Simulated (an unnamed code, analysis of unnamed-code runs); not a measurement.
# Does V_Sr go to the (111) surface of SrCl2?

Question: does neutral V_Sr prefer the (111) surface of SrCl2 or the inside, and by how much? The same defect is put at one site in each of several layers from the top towards the middle of one slab. Model: a cell of 36 host atoms with 1 Sr taken out.

Program: the unnamed code. Level of theory: plane-wave PAW DFT, PBE; a slab with vacuum, neutral defects. Results are calculated unless marked as measured.

### Step 1. Starting point

The cell holds 35 atoms: 11 Sr and 24 Cl. Cell: a = 9.899 Å, b = 9.899 Å, c = 23.000 Å, α = 90.0°, β = 90.0°, γ = 60.0°. It derives from SrCl2 (space group Fm-3m), repeated 2×2×1. Vacuum lies along c. Nearest the centre at fractional (0.500, 0.501, 0.677): Cl34 at 3.03 Å, Cl17 at 3.03 Å, Cl26 at 3.03 Å, Cl31 at 3.04 Å, Cl24 at 3.07 Å, Cl6 at 3.07 Å, Cl15 at 3.07 Å, Sr10 at 4.95 Å.

Structure file:

```xyz
35
Lattice="9.8988 0.0000 0.0000 4.9494 8.5726 0.0000 0.0000 0.0000 23.0000" Properties=species:S:1:pos:R:3
Sr    0.0060    0.0103   15.5650
Sr    4.9567    2.8697    7.4260
Sr    2.4804    1.4400   11.4964
Cl    2.4832    1.4409    8.4450
Cl    0.0041    0.0108   12.5287
Cl    4.9549    2.8707   16.6905
Cl    4.9559    2.8701   10.4646
Cl    2.4794    1.4397   14.5460
Cl    0.0067    0.0114    6.3006
Sr    2.4789    4.2993   15.5636
Sr    7.4304    7.1559    7.4262
Sr    4.9563    5.7263   11.4953
Cl    4.9562    5.7256    8.4434
Cl    2.4796    4.2977   12.5284
Cl    7.4279    7.1564   16.6951
Cl    7.4287    7.1560   10.4649
Cl    4.9550    5.7269   14.5455
Cl    2.4787    4.2993    6.2993
Sr    4.9548    0.0130   15.5641
Sr    9.9044    2.8674    7.4279
Sr    7.4301    1.4389   11.4948
Cl    7.4276    1.4393    8.4434
Cl    4.9552    0.0121   12.5265
Cl    9.9043    2.8714   16.6933
Cl    9.9043    2.8668   10.4631
Cl    7.4300    1.4398   14.5469
Cl    4.9548    0.0087    6.2950
Sr   12.3768    7.1536    7.4275
Sr    9.9039    5.7258   11.4968
Cl    9.9017    5.7256    8.4473
Cl    7.4310    4.2967   12.5292
Cl   12.3783    7.1548   16.6941
Cl   12.3794    7.1534   10.4631
Cl    9.9037    5.7295   14.5466
Cl    7.4306    4.2966    6.2949
```

The cell's shortest repeat is 9.9 Å.

### Step 2. The clean slab

The slab is cut stoichiometric, symmetric and without a dipole, at the in-plane lattice of the database's bulk structure, and all its atoms relax. Miller indices refer to pymatgen's conventional standard cell, whose axes can be ordered otherwise than in the space-group symbol.

Contents of slab/input.yaml:

```yaml
crystal:
  lattice:
    - [4.94939, 0.0, 0.0]
    - [2.474695, 4.286298, 0.0]
    - [0.0, 0.0, 23.0]
  atoms:
    - { symbol: Sr, position: [0.0, 0.0, 0.6757026] }
    - { symbol: Sr, position: [0.6666667, 0.6666667, 0.3242974] }
    - { symbol: Sr, position: [0.3333333, 0.3333333, 0.5] }
    - { symbol: Cl, position: [0.3333333, 0.3333333, 0.368223] }
    - { symbol: Cl, position: [0.0, 0.0, 0.5439257] }
    - { symbol: Cl, position: [0.6666667, 0.6666667, 0.7196283] }
    - { symbol: Cl, position: [0.6666667, 0.6666667, 0.4560743] }
    - { symbol: Cl, position: [0.3333333, 0.3333333, 0.631777] }
    - { symbol: Cl, position: [0.0, 0.0, 0.2803717] }
basis:
  ecutwfc: 420
  xc_grid: 2
hamiltonian:
  xc: pbe
kpoints:
  mp_grid: { grid: [4, 4, 1] }
scf:
  occupations: { method: fermi_dirac, width: 0.01 }
  max_iter: 80
relax:
  f_tol: 0.01
  max_steps: 100
  random_displacement: { amplitude: 0.03, seed: 643 }
output:
  forces: true
  eigenvalues: true
```

The run is started by

```bash
$ dft run input.yaml --threads 4 --pin off --max-ram 18841MiB --backend cpu --events-out ev --progress --plain --runs-dir out
```

Numbers of over 12 decimals in the logs are rounded to 6 here.

The log of the run:

```text
[... repeated set-up lines and file paths are left out, and long positions are rounded to six places ...]
The last accepted step is kept in <dir> (removed where the run ends without a failure and the disk answers)
Engine: dft, aarch64-unknown-linux-gnu
Pseudopotentials: kind: paw
Pseudopotential: Sr, paw, valence charge 10, recommended cutoff 420 eV (normal), Sr.paw
Pseudopotential: Cl, paw, valence charge 7, recommended cutoff 420 eV (normal), Cl.paw
Functional definition: PBE
  parameter kappa = 0.804
  parameter beta = 0.066725
  exchange = pbe_x(kappa = kappa, mu = beta*pi^2/3)
  correlation = pbe_c(beta = beta)
Crystal: 9 atoms, lattice volume = 487.935 Å³
Basis set: ecut = 420 eV, 9539 PW (Γ), exchange–correlation on 72×72×320 points (8 copies of the dense FFT grid, shifted against one another)
Bands: 45, of which v1, the nominal top of the filled ones, is band 36 counted from 1 (35 counted from 0)
Symmetry: 1 space group operations
k-points: 10 of 16 (time reversal used)
Non-local potential: Sr, projectors of the file, l = 0: 3, l = 1: 2, l = 2: 2
Non-local potential: Cl, projectors of the file, l = 0: 2, l = 1: 2, l = 2: 2
PAW form: soft (Blöchl's): semilocal exchange-correlation on the pseudo side does not see the compensation charge
PAW one-centre angular grid: Sr, 110 points (default); XC on 64 Gauss nodes
PAW one-centre angular grid: Cl, 110 points (default); XC on 64 Gauss nodes
Initial density: superposition of atomic densities (neutral atoms: chi_scale 0, normalization atom), corrected by the library's trained network
Initial wavefunctions: pseudopotential atomic-orbital guess
Functional: x = pbe(κ = 0.804, μ = 0.219515), c = pbe(β = 0.066725)
SCF iter   1: F=—  HF=-17131.720812 eV  |F-HF|=—  |Δ(HF+E_count)|=         —  Δρ=4.00e-4  dr2=1.15e-3  ethr=1.77e-3  ⟨swp⟩=16.0  Hψ=3141  notcnv=0
preconditioner: auto → Resta (q_TF=auto, 1.983 Å⁻¹)  ε∞=2.0  [insulator: Δε(μ)=5.128 eV  Ē_g=13.508 eV  σ=0.010 eV  W_gap=1.00  n_scr=68 (ndim 8)  ℏωp=13.7 eV  f_vac=0.470  D(μ)=0.00/eV (n_scr^D=0)  ε∞_Penn≈2.0  vacuum switching on, ρ_ref=1.3e-2 e/Å³]
SCF iter   2: F=—  HF=-17131.723904 eV  |F-HF|=—  |Δ(HF+E_count)|=   3.09e-3  Δρ=2.18e-4  dr2=3.28e-4  ethr=1.60e-6  ⟨swp⟩=4.2  Hψ=1356  notcnv=0  defer=29
SCF iter   3: F=—  HF=-17131.724240 eV  |F-HF|=—  |Δ(HF+E_count)|=   3.36e-4  Δρ=8.86e-5  dr2=3.80e-5  ethr=4.56e-7  ⟨swp⟩=3.1  Hψ=869  notcnv=0  defer=29
iter 4 did not close the SCF: its close was put off for the readings that it lacked (scf_convergence_deferred on its scf_iter line)
SCF iter   4: F=-17131.724300 eV  HF=-17131.724288 eV  |F-HF|=1.22e-5  |Δ(HF+E_count)|=   4.80e-5  Δρ=2.47e-5  dr2=2.31e-6  ethr=5.28e-8  ⟨swp⟩=2.1  Hψ=716  notcnv=0  defer=29
[...]
SCF 1 converged in 7 iterations: F = -17131.724301 eV  dr2 = 1.59e-9
[...]
relax step   1: F+E_penalty+E_count = -17131.72430098 eV  Δ(F+E_penalty+E_count) = +0.000e0 eV  max|allowed force component| = 2.450e-1 eV/Å  Δτ_max = 0.0000 Å  (7 SCF iters, dr2 threshold 2.50e-6 eV, accepted)
[...]
relax step   2: F+E_penalty+E_count = -17131.75826067 eV  Δ(F+E_penalty+E_count) = -3.396e-2 eV  max|allowed force component| = 1.352e-1 eV/Å  Δτ_max = 0.1367 Å  (7 SCF iters, dr2 threshold 3.75e-6 eV, accepted)
[...]
relax step   4: F+E_penalty+E_count = -17131.76298464 eV  Δ(F+E_penalty+E_count) = -2.509e-4 eV  max|allowed force component| = 3.629e-3 eV/Å  Δτ_max = 0.0080 Å  (5 SCF iters, accepted)
SCF converged after 5 iterations
Free energy (F): -17131.762985 eV
Harris-Foulkes:  -17131.762985 eV  (|F-HF|=9.42e-10)
Internal energy: -17131.762985 eV  (E = F + TS)
E sigma→0 (E₀):  -17131.762985 eV
Fermi energy:    0.739623 eV
--- Per-component energies (eV) ---
  E_band       = -789.821150
  E_kinetic    = 1699.989869
  E_local      = -22827.383426  (includes V_loc(G=0)·N_el)
  E_nonlocal   = 775.876002
  E_hartree    = 10442.953844
  E_xc         = -1164.782174
  E_vxc        = -1220.699568  (∫ρ·V_xc dr)
  E_paw        = -12039.916233  (= ΣΔE_a)
  E_vpaw       = -103.512591  (= ΣTr[D̂ρ^β])
  E_aug_tail   = 0.000537  (compensation charges beyond the density's cutoff)
  E_ewald      = 5981.498597
  E_smearing   = -0.000000  (= −TS)
  E_closure    = -0.000000  (closes the sum)
  Σ components = -17131.762985   (vs F -17131.762985, Δ=0.00e0)
--- Forces (eV/Å), atoms counted from 1 ---
  atom   1  Sr    -0.00057212     0.00064228     0.00149604
  atom   2  Sr    -0.00097239     0.00039220    -0.00125794
  atom   3  Sr    -0.00004588    -0.00016119    -0.00004479
  atom   4  Cl    -0.00021168     0.00032907     0.00362914
  atom   5  Cl     0.00041959    -0.00026979    -0.00055620
  atom   6  Cl     0.00012864    -0.00027522    -0.00115441
  atom   7  Cl     0.00063405    -0.00051913     0.00017205
  atom   8  Cl     0.00007556     0.00000920    -0.00338116
  atom   9  Cl     0.00054003    -0.00014464     0.00110181
  max |Σ_I F_I| component: 4.53e-6 eV/Å
--- Band table (eV; the first three rows and the last of 10) ---
  k-point 0: bands = ["-34.8785", "-34.8782", "-34.7647", "-17.0367", [... 37 left out ...] "4.6276", "4.6276", "4.7937", "4.7939"]
  k-point 1: bands = ["-34.8775", "-34.8773", "-34.7637", "-17.0187", [... 37 left out ...] "4.7028", "4.9508", "4.9760", "5.1455"]
  [... further k-points left out ...]
--- Relaxed structure (4 steps of the walk, 4 accepted, 0 SCFs on fresh bases) ---
  F+E_penalty+E_count = -17131.76298464 eV   max|allowed force component| = 3.629e-3 eV/Å
  atoms:
    - { symbol: Sr, position: [-0.000129, 0.002580, 0.676718] }
    - { symbol: Sr, position: [0.666623, 0.669233, 0.322901] }
    - { symbol: Sr, position: [0.332996, 0.336081, 0.499813] }
    - { symbol: Cl, position: [0.333194, 0.335934, 0.367109] }
    - { symbol: Cl, position: [-0.000342, 0.002736, 0.544697] }
    - { symbol: Cl, position: [0.666449, 0.669326, 0.725763] }
    - { symbol: Cl, position: [0.666320, 0.669411, 0.454931] }
    - { symbol: Cl, position: [0.333112, 0.335980, 0.632510] }
    - { symbol: Cl, position: [-0.000184, 0.002612, 0.273857] }
```

It took 18 s on 4 threads of Arm Neoverse V2, shared host; peak memory 0.85 GiB.

Step by step:

```tsv
step	energy less that of the first step (eV)	largest force component (eV/Å)
1	0.0000	0.2450
2	-0.0340	0.1352
3	-0.0384	0.0339
4	-0.0387	0.0036
```

The atoms that moved most (Å, from the sites as typed, ahead of the random displacement, the mean shift of all atoms taken out):

```tsv
atom	dx	dy	dz	length
Cl9	0.000	0.000	-0.145	0.145
Cl6	0.000	0.000	0.145	0.145
Sr2	0.001	0.000	-0.028	0.028
Sr1	0.000	0.000	0.028	0.028
Cl5	0.000	0.000	0.022	0.022
Cl7	0.000	0.000	-0.022	0.022
Cl4	0.000	0.000	-0.021	0.021
Cl8	0.000	0.000	0.021	0.021
```

With the common shift taken out, atoms move by up to 0.15 Å from the bulk-cut sites, and by up to 0.15 Å along the normal.

On a dense mesh the slab's energy differs by under 1 meV an atom, so the sampling is kept; the layers are compared at one sampling, where most of this error should cancel, which was not tested.

### Step 3. Does the supercell reconstruct?

The clean supercell is relaxed from displaced atoms, since a reconstruction that only the larger cell allows would otherwise be counted to the defect.

Contents of pristine.relax/input.yaml:

```yaml
crystal:
  lattice:
    - [9.89878, 0.0, 0.0]
    - [4.94939, 8.572596, 0.0]
    - [0.0, 0.0, 23.0]
  atoms:
    - { symbol: Sr, position: [-6.446e-05, 0.00128989, 0.67671814] }
    - { symbol: Sr, position: [0.33331142, 0.33461639, 0.32290142] }
    - { symbol: Sr, position: [0.16649785, 0.16804063, 0.49981285] }
    - { symbol: Cl, position: [0.16659683, 0.16796709, 0.36710899] }
[... 26 atom lines left out ...]
    - { symbol: Cl, position: [0.66659683, 0.66796709, 0.36710899] }
    - { symbol: Cl, position: [0.49982897, 0.50136791, 0.54469726] }
    - { symbol: Cl, position: [0.83322433, 0.83466309, 0.72576346] }
    - { symbol: Cl, position: [0.83315994, 0.83470557, 0.45493129] }
    - { symbol: Cl, position: [0.66655627, 0.66799016, 0.63251001] }
    - { symbol: Cl, position: [0.49990783, 0.501306, 0.27385745] }
basis:
  ecutwfc: 420
  xc_grid: 2
hamiltonian:
  xc: pbe
kpoints:
  mp_grid: { grid: [2, 2, 1] }
scf:
  occupations: { method: fermi_dirac, width: 0.01 }
  max_iter: 80
output:
  forces: true
relax:
  f_tol: 0.015
  max_steps: 80
  random_displacement: { amplitude: 0.05, seed: 652 }
```

The log of the run:

```text
[...]
Crystal: 36 atoms, lattice volume = 1951.740 Å³
Basis set: ecut = 420 eV, 38177 PW (Γ), exchange–correlation on 144×144×320 points (8 copies of the dense FFT grid, shifted against one another)
Bands: 180, of which v1, the nominal top of the filled ones, is band 144 counted from 1 (143 counted from 0)
Symmetry: 1 space group operations
k-points: 4
[...]
SCF iter   1: F=—  HF=-68526.905355 eV  |F-HF|=—  |Δ(HF+E_count)|=         —  Δρ=4.18e-4  dr2=5.59e-3  ethr=1.77e-3  ⟨swp⟩=16.8  Hψ=5201  notcnv=0  defer=18
[...]
SCF iter   6: F=-68526.923446 eV  HF=-68526.923446 eV  |F-HF|=2.94e-8  |Δ(HF+E_count)|=   7.67e-7  Δρ=1.69e-6  dr2=7.86e-8  ethr=1.89e-10  ⟨swp⟩=2.0  Hψ=2183  notcnv=0
SCF 1 converged in 6 iterations: F = -68526.923446 eV  dr2 = 7.86e-8
[...]
- { symbol: Cl, position: [0.166610, 0.168363, 0.632197] }
    - { symbol: Cl, position: [0.000123, 0.001747, 0.273700] }
    - { symbol: Sr, position: [-0.000229, 0.501935, 0.676440] }
    - { symbol: Sr, position: [0.333372, 0.835160, 0.322636] }
    - { symbol: Sr, position: [0.166814, 0.668391, 0.499555] }
    - { symbol: Cl, position: [0.166843, 0.668315, 0.366866] }
    - { symbol: Cl, position: [-6.404849747976282e-5, 0.501743, 0.544472] }
[...]
- { symbol: Sr, position: [0.499887, 0.001941, 0.676458] }
    - { symbol: Sr, position: [0.833432, 0.334902, 0.322714] }
    - { symbol: Sr, position: [0.666793, 0.168266, 0.499533] }
[...]
- { symbol: Sr, position: [0.500039, 0.501827, 0.676479] }
    - { symbol: Sr, position: [0.833206, 0.834891, 0.322696] }
    - { symbol: Sr, position: [0.666668, 0.668335, 0.499623] }
[...]
- { symbol: Cl, position: [0.833283, 0.835033, 0.725591] }
    - { symbol: Cl, position: [0.833475, 0.834868, 0.454676] }
    - { symbol: Cl, position: [0.666430, 0.668771, 0.632219] }
    - { symbol: Cl, position: [0.500160, 0.501620, 0.273450] }
[key lines of the parts left out:]
SCF converged after 3 iterations
Free energy (F): -68527.051852 eV
Fermi energy:    0.738895 eV
```

It took 62 s on 4 threads; peak memory 5.9 GiB.

Atoms end at most 0.00 Å from the small cell's positions, so the small cell's structure is at least a local minimum.

(Continued in part 2 of 2.)

[Logs are printed without paths, hosts, clocks, repeated set-up lines and the standing remarks that a program may print on its own settings, such as how far it seeks lower states.]

[Hosts, paths, dates, database ids (printed as entryN), source tags and the programs' standing remarks are cut or masked in the printed files.]

[Maps of the electrostatic potential energy from the unnamed code leave out the sawtooth potential of an applied field or a dipole correction, so their vacuum need not be flat.]
